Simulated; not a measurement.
InSb (honeycomb monolayer) at its r2SCAN geometry, run at 3 levels of theory. These are computed values for a non-magnetic cell that may be hypothetical; none is a measurement.

The LDA input:
```yaml
crystal:
  lattice:
    - [4.6304323919, 0.0, 0.0]
    - [-2.3152161959, 4.0100720819, 0.0]
    - [0.0, 0.0, 24.6]
  atoms:
    - { symbol: In, position: [0.3333333333, 0.6666666667, 0.3187163736] }
    - { symbol: Sb, position: [0.6666666667, 0.3333333333, 0.3479502931] }
  periodic: [true, true, false]
kpoints:
  mp_grid: { grid: [6, 6, 1] }
  band_path:
    path: [[0.0, 0.0, 0.0], [0.5, 0.0, 0.0], [0.3333333333, 0.3333333333, 0.0]]
    npoints: 1
hamiltonian:
  xc: lda
scf:
  occupations: { method: fixed }
  n_extra_bands: 4
output:
  forces: true
  stress: true
  eigenvalues: true
  write_density: true
  write_potential: true
  elf: true
  volumetric_format: npy
```

Main results, then, where recorded, the levels near the gap in eV from the Fermi energy (columns number the bands from 0), one row a point of the path (Γ, M, K):
```
Crystal: 2 atoms, lattice volume = 456.782 Å³
Symmetry: 6 space group operations
Space group: P3m1 (ITA 156)
```
```
Basis set: ecut = 420 eV, 8945 PW (Γ)
Bands: 18, of which v1, the nominal top of the filled ones, is band 14 counted from 1 (13 counted from 0)
k-points: 7 of 36 (time reversal used)
Free energy (F): -11792.108915 eV
Fermi energy:    -5.102542 eV
--- Forces (eV/Å), atoms counted from 1 ---
  atom   1  In      0.00000      0.00000      0.08950
  atom   2  Sb      0.00000      0.00000    -0.08966
--- 2D stress c σ (N/m, compression-positive) ---
       -0.846192       0.000000       0.000000
        0.000000      -0.846192       0.000000
        0.000000       0.000000       0.000000
  P = ½ c Tr σ = -0.8462 N/m
```
```tsv
band_11	band_12	band_13	band_14	band_15	band_16
-2.256	-0.003	-0.003	0.603	3.016	4.147
-5.082	-1.195	-0.460	1.343	2.266	5.429
-5.179	-2.441	0.000	1.364	4.591	5.172
```

LDA gives an indirect gap of 0.60 eV, from K to Γ; the least direct gap is 0.61 eV at Γ. Least and direct gap differ so little that the kind isn't settled.

Q: Another run on the same cell gave
```
Basis set: ecut = 420 eV, 8945 PW (Γ)
Bands: 36, of which v1, the nominal top of the filled ones, is band 28 counted from 1 (27 counted from 0)
k-points: 7 of 36 (time reversal used)
Free energy (F): -12086.155390 eV
Fermi energy:    -4.340932 eV
--- Forces (eV/Å), atoms counted from 1 ---
  atom   1  In      0.00000      0.00000    -0.16732
  atom   2  Sb      0.00000      0.00000      0.16732
--- 2D stress c σ (N/m, compression-positive) ---
        0.630461       0.000000       0.000000
        0.000000       0.630461       0.000000
        0.000000       0.000000       0.000000
  P = ½ c Tr σ = 0.6305 N/m
```
```tsv
band_22	band_23	band_24	band_25	band_26	band_27	band_28	band_29	band_30	band_31	band_32	band_33
-2.693	-2.693	-0.770	-0.770	-0.264	-0.264	0.264	0.264	2.492	2.492	3.550	3.550
-5.505	-5.505	-1.724	-1.724	-0.942	-0.942	0.907	0.907	1.851	1.851	4.884	4.884
-5.652	-5.540	-3.008	-2.861	-0.541	-0.486	0.864	0.959	4.122	4.139	4.598	4.907
```
Which level of theory and mesh gave it?

A: It is PBE+SOC, on 6×6×1; the blocks that differ from the first input, but for the band path:
```yaml
hamiltonian:
  xc: pbe
scf:
  occupations: { method: fermi_dirac, width: 0.02 }
  n_extra_bands: 8
magnetization:
  noncollinear: true
  spin_orbit: true
```
With PBE+SOC the gap is 0.53 eV and direct, at Γ. With the atoms held, the mean in-plane stress is +0.63 N/m (compression positive).

Q: Another run on the same cell gave
```
Basis set: ecut = 500 eV, 11663 PW (Γ)
Bands: 18, of which v1, the nominal top of the filled ones, is band 14 counted from 1 (13 counted from 0)
k-points: 7 of 36 (time reversal used)
Free energy (F): -12110.518930 eV
Fermi energy:    -5.035463 eV
--- Forces (eV/Å), atoms counted from 1 ---
  atom   1  In      0.00000      0.00000      0.00382
  atom   2  Sb      0.00000      0.00000    -0.00381
--- 2D stress c σ (N/m, compression-positive) ---
       -0.019146       0.000000       0.000000
        0.000000      -0.019146       0.000000
        0.000000       0.000000       0.000000
  P = ½ c Tr σ = -0.0191 N/m
```
```tsv
band_11	band_12	band_13	band_14	band_15	band_16
-2.211	0.000	0.000	1.107	3.341	4.477
-5.129	-1.245	-0.459	1.592	2.654	5.847
-5.219	-2.513	-0.021	1.608	4.972	5.703
```
Which level of theory and mesh gave it?

A: It is r2SCAN, on 6×6×1; the blocks that differ from the first input, but for the band path:
```yaml
hamiltonian:
  xc: r2scan
```
The r2SCAN gap is direct at Γ: 1.11 eV. The mean stress is close to zero (-0.02 N/m).

Totals of different functionals, or with and without spin-orbit coupling, can't be compared.

Only the levels marked +SOC include spin-orbit coupling.

For some runs the program warns that the potential is rough where the density is thin, which bears on empty states near the vacuum.

Timing: 6 timed runs behind this (inputs of 2 atoms) took 3.3 to 24 s of wall time each (median 7.5 s), on 2 threads of AMD EPYC 7R13 (Zen 3), plus one NVIDIA H100 GPU for 3 of the runs. Of these: LDA single point, 3.3 s on 2 threads; PBE band structure, 5.6 s on 2 threads; r2SCAN single point, 9.3 s on 2 threads; PBE relaxation, 17 s on one NVIDIA H100 GPU, with 2 threads; r2SCAN relaxation, 24 s on one NVIDIA H100 GPU, with 2 threads. Each time covers all that its run computed. The hosts were shared, and the program was a development build.
